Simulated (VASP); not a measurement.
A run of VASP 6.6.1 is set up as follows.

INCAR

```
PREC = Accurate ; ENCUT = 520
EDIFF = 1E-6 ; ISMEAR = 0
SIGMA = 0.03 ; LREAL = False
LASPH = True ; NELM = 120
ALGO = Normal ; ISIF = 3
LWAVE = False ; LCHARG = False
GGA = PE ; IBRION = 2
NSW = 90 ; EDIFFG = -0.01
KPAR = 4
```

File KPOINTS:

```
Automatic mesh
0
Gamma
  6 6 6
```

The input POSCAR:

```
MgZn2O3
1.0
    4.9360000000     -2.8460000000      0.0000000000
    4.9360000000      2.8460000000      0.0000000000
    0.0000000000      0.0000000000      5.2560000000
Mg Zn O
2 4 6
Direct
    0.3325720300      0.6674279700      0.9996194800
    0.6674279700      0.3325720300      0.4996194800
    0.0001936200      0.6667431700      0.4984779300
    0.6667431700      0.0001936200      0.9984779300
    0.9998063800      0.3332568300      0.9984779300
    0.3332568300      0.9998063800      0.4984779300
    0.0024363900      0.6665263400      0.8820395700
    0.6665263400      0.0024363900      0.3820395700
    0.9975636100      0.3334736600      0.3820395700
    0.3334736600      0.9975636100      0.8820395700
    0.3360857300      0.6639142700      0.3795662100
    0.6639142700      0.3360857300      0.8795662100
```

Potentials or basis: VASP PAW PBE potentials, release 64 (Mg, Zn, O).

Command:

```sh
$ cat potpaw_PBE.64/Mg/POTCAR potpaw_PBE.64/Zn/POTCAR potpaw_PBE.64/O/POTCAR > POTCAR
$ mpirun -np 4 vasp_std > vasp.out
```

Task: What does it give for the relaxed cell?

Result: a = 5.691 Å, b = 5.691 Å, c = 5.270 Å, α = 90.00°, β = 90.00°, γ = 60.00°.

Task: Estimate the band gap on the k mesh.

Result: 1.61 eV, direct.

Task: Predict the relaxed volume.

Result: 12.32 Å³/atom.

Final structure:
```xyz
12
Lattice="4.9285 -2.8453 0.0000 4.9285 2.8453 0.0000 0.0000 0.0000 5.2697" Properties=species:S:1:pos:R:3 pbc="T T T"
Mg    4.9285    0.9552    0.0078
Mg    4.9285   -0.9552    2.6427
Zn    3.2872    1.8918    2.6267
Zn    3.2872   -1.8918    5.2616
Zn    6.5697   -1.8918    5.2616
Zn    6.5697    1.8918    2.6267
O     3.2995    1.8926    4.6439
O     3.2995   -1.8926    2.0090
O     6.5574   -1.8926    2.0090
O     6.5574    1.8926    4.6439
O     4.9285    0.9237    1.9989
O     4.9285   -0.9237    4.6337
```

PBE gaps usually lie below the measured ones, often by a third to a half.

Run time: the PBE cell relaxation behind this (12 atoms in its input) took 14 min on 4 MPI ranks of Intel Xeon Platinum 8375C (Ice Lake). The host was shared with other jobs.
